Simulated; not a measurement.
**GdSi, a known structure type with other elements, at an estimated volume**

```xyz
2
Lattice="0.0000 2.9181 2.9181 2.9181 0.0000 2.9181 2.9181 2.9181 0.0000" Properties=species:S:1:pos:R:3 pbc="T T T"
Gd    0.0000    0.0000    0.0000
Si    2.9181    2.9181    2.9181
```

Level: PBE, spin-orbit coupling; 420 eV; 7×7×7 Γ-centred mesh; fermi-dirac occupations (width 0.0741 eV); the program, fixed geometry.

Magnetic state (reached from a saved solution, and it need not be the lowest): Gd1 along (-0.02, 0.75, 0.66).

Problem. Is it stable against the elements?

Solution. -0.44 eV an atom against the elements' usual phases (free molecules for gases, crystals otherwise, with no correction for O₂ or N₂), so it is bound against them; other compounds may still compete. Relaxing would lower it.

Problem. Are the atoms at rest?

Solution. The forces vanish by the symmetry of the sites.

Problem. Metal or insulator?

Solution. It is a metal, with about 2.2 states/eV a cell as the mean within 0.25 eV of the Fermi level, mostly Si p (50 %) and Gd d (41 %).

Problem. How large are the moments?

Solution. Gd1 7.02 μB of spin moment in Bader basins; net size 7.07 μB a cell.

Problem. How is the charge shared?

Solution. Bader charges in e: Gd +1.36, Si -1.36. In the mean Gd gives up most and Si takes most.

Origin: a known structure type with other elements, at an estimated volume, so it need not be a known compound. Caveats: the SCF threshold is loose for a stress; f shells without a U or exact exchange are poorly placed.

The run behind this (2 atoms in its input) took 40 s (wall time) on 2 threads (processor not recorded). The program was a development build.
